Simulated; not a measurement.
# GaSb, a known structure type with other elements, at an estimated volume

```
Sb Ga
1.0
     0.00000    2.95179    2.95179
     2.95179    0.00000    2.95179
     2.95179    2.95179    0.00000
Sb Ga
1 1
Direct
  0.00000 0.00000 0.00000
  0.50000 0.50000 0.50000
```

Method: PBE, no spin polarisation; PAW, plane waves to 420 eV, 10×10×10 Γ-centred mesh, fermi-dirac occupations (width 0.0529 eV), atoms fixed.

Problem. Is it stable against the elements?

Solution. 0.06 eV an atom against the elements' usual phases (free molecules for gases, crystals otherwise, with no correction for O₂ or N₂), so at this geometry it isn't bound against them. Relaxing would lower it.

Problem. Is the cell too large or too small?

Solution. The pressure is -2.5 GPa (compression positive), so with the atoms held at these fractions the cell would first shrink.

Problem. What happens at the Fermi level?

Solution. It is a metal, with about 1.3 states/eV a cell as the mean within 0.25 eV of the Fermi level, mostly Sb p (64 %) and Ga p (24 %).

Problem. Describe some of the short contacts.

Solution. Sb–Ga at 2.95 Å: least valence density 0.24 e/Å³ and ELF 0.50 there. Both are smooth PAW fields, read partly inside the augmentation spheres.

Origin: a known structure type with other elements, at an estimated volume, so it need not be a known compound.

Run time: the run behind this (2 atoms in its input) took 11 s on one thread (processor not recorded). The program was a development build.
